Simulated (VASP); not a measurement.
# TlBr: convergence, harmonic vibrations of a molecule

TlBr, molecule in box, 2 atoms in the cell. PBE, harmonic vibrations; PAW potentials Br, Tl_d (PBE set). VASP 6.6.1.

Wanted: frequencies followed through the series within 10 cm⁻¹; zero-point energy within 0.003 eV.

Frequencies followed through the series: the series on displacements ran at EDIFF 1e-05, whose force noise it holds too.

The series start from Force threshold of the relaxation (eV/Å): -0.005; Electronic threshold EDIFF (eV): 1e-7; Cutoff ENCUT (eV): 250; Displacements per direction (NFREE): 2; Displacement POTIM (Å): 0.015; Method: IBRION 5; Precision mode and projectors: Accurate. Each series keeps the choices made before it, and each single choice may use up half of a tolerance. Times cover all steps of a run.

## Force threshold of the relaxation (eV/Å)

| Force threshold of the relaxation (eV/Å) | Frequencies followed through the series, largest deviation (cm⁻¹) | Zero-point energy (eV) | Time (s) |
|---|---|---|---|
| -0.05 | 0 | 0.0111 | 59 |
| -0.02 | 0 | 0.0111 | 62 |
| -0.01 | 0 | 0.0111 | 58 |
| -0.005 | 0 | 0.0111 | 67 |
| -0.002 (reference) | 0 | 0.0111 | 65 |

Chosen: -0.05, the loosest value from which every tighter one stays within half of the tolerance.

The chosen run and the next tighter one took the same steps, so the threshold itself isn't tested here.

## Electronic threshold EDIFF (eV)

| Electronic threshold EDIFF (eV) | Frequencies followed through the series, largest deviation (cm⁻¹) | Zero-point energy (eV) | Time (s) |
|---|---|---|---|
| 0.0001 | 5 | 0.0108 | 34 |
| 1e-5 | 1 | 0.0111 | 45 |
| 1e-6 | 0 | 0.0111 | 56 |
| 1e-7 | 0 | 0.0111 | 59 |
| 1e-8 (reference) | 0 | 0.0111 | 67 |

Chosen: 1e-5.

## Cutoff ENCUT (eV)

| Cutoff ENCUT (eV) | Frequencies followed through the series, largest deviation (cm⁻¹) | Zero-point energy (eV) | Time (s) |
|---|---|---|---|
| 200 | 2 | 0.0109 | 31 |
| 250 | 0 | 0.0111 | 45 |
| 300 | 0 | 0.0111 | 53 |
| 350 (reference) | 0 | 0.0111 | 65 |

Chosen: 200.

## Displacements per direction (NFREE)

| Displacements per direction (NFREE) | Frequencies followed through the series, largest deviation (cm⁻¹) | Zero-point energy (eV) | Time (s) |
|---|---|---|---|
| 1 | 0 | 0.0110 | 22 |
| 2 | 1 | 0.0109 | 31 |
| 4 (reference) | 0 | 0.0110 | 45 |

Chosen: 1.

## Displacement POTIM (Å)

| Displacement POTIM (Å) | Frequencies followed through the series, largest deviation (cm⁻¹) | Zero-point energy (eV) | Time (s) |
|---|---|---|---|
| 0.015 | 0 | 0.0110 | 22 |
| 0.005 | 8 | 0.0105 | 20 |
| 0.03 | 2 | 0.0111 | 25 |
| 0.06 | 6 | 0.0114 | 27 |

Chosen: 0.015; no other choice that stays within half of the tolerance saves 30 % of the time.

## Method

| Method | Frequencies followed through the series, largest deviation (cm⁻¹) | Zero-point energy (eV) | Time (s) |
|---|---|---|---|
| IBRION 5 | 0 | 0.0110 | 22 |
| IBRION 6 | 0 | 0.0110 | 20 |
| IBRION 7 (perturbation theory) | 1 | 0.0110 | 51 |
| IBRION 8 (perturbation theory, symmetry) | 1 | 0.0110 | 39 |

Chosen: IBRION 5.

## Precision mode and projectors

| Precision mode and projectors | Frequencies followed through the series, largest deviation (cm⁻¹) | Zero-point energy (eV) | Time (s) |
|---|---|---|---|
| Accurate | 0 | 0.0110 | 22 |
| Normal | 3 | 0.0112 | 14 |
| Normal, LREAL Auto | 3 | 0.0112 | 14 |

Chosen: Normal, the fastest of those that stay within half of the tolerance.

## All choices together

| Input | Frequencies followed through the series, largest deviation (cm⁻¹) | Zero-point energy (eV) | Time (s) |
|---|---|---|---|
| EDIFF, PREC and one displacement a direction left to chance (naive) | 2 | 0.0112 | 27 |
| chosen settings | 1 | 0.0112 | 14 |
| reference settings throughout | 0 | 0.0112 | 191 |

The tolerance is met.

Values of the reference run: Frequencies followed through the series: 179.8 cm⁻¹.

## The input

INCAR.step1:
```
SYSTEM = TlBr
ALGO = Normal ; EDIFF = 1E-8
EDIFFG = -0.05 ; ENCUT = 200
IBRION = 2 ; ISIF = 2
ISMEAR = 0 ; ISYM = 0
LASPH = .True. ; LCHARG = .False.
LREAL = .False. ; LWAVE = .False.
NELM = 100 ; NSW = 150
POTIM = 0.5 ; PREC = Normal
SIGMA = 0.01
```

INCAR.step2:
```
SYSTEM = TlBr
ALGO = Normal ; EDIFF = 1E-5
ENCUT = 200 ; IBRION = 5
ISMEAR = 0 ; ISYM = 0
LASPH = .True. ; LCHARG = .False.
LREAL = .False. ; LWAVE = .False.
NELM = 100 ; NFREE = 1
NSW = 1 ; POTIM = 0.015
PREC = Normal ; SIGMA = 0.01
```

KPOINTS:
```
k-points
0
Gamma
  1 1 1
```

POSCAR.step1:
```
TlBr
1.0
    9.0000000000      0.0000000000      0.0000000000
    0.0000000000      9.0000000000      0.0000000000
    0.0000000000      0.0000000000     12.0000000000
Br Tl
1 1
Direct
    0.5014444400      0.5023333300      0.3937420400
    0.5014444400      0.5023333300      0.6119246200
```

Commands (each step's output is kept before the next begins):
```
cat potpaw_PBE.64/Br/POTCAR potpaw_PBE.64/Tl_d/POTCAR > POTCAR
cp INCAR.step1 INCAR
cp POSCAR.step1 POSCAR
mpirun -np 4 vasp_gam > vasp.out
cp CONTCAR POSCAR
cp INCAR.step2 INCAR
mpirun -np 4 vasp_gam > vasp.out
```

The naive input happens to agree within the tolerance here, in 27 s.

The chosen input took VASP 6.6.1 14 s on 4 cores (Intel Xeon Platinum 8488C (Sapphire Rapids)), a shared host.

## An input that fails: atoms not relaxed before the vibrations

It runs to its end, but against the unchanged starting input it is off by 19 cm⁻¹ in the frequencies followed through the series, 0.0011 eV in the zero-point energy.

Changes against the starting input:
```
(step 1)
- NSW = 150
- EDIFFG = -0.005
+ NSW = 1
+ EDIFFG = -0.5
```
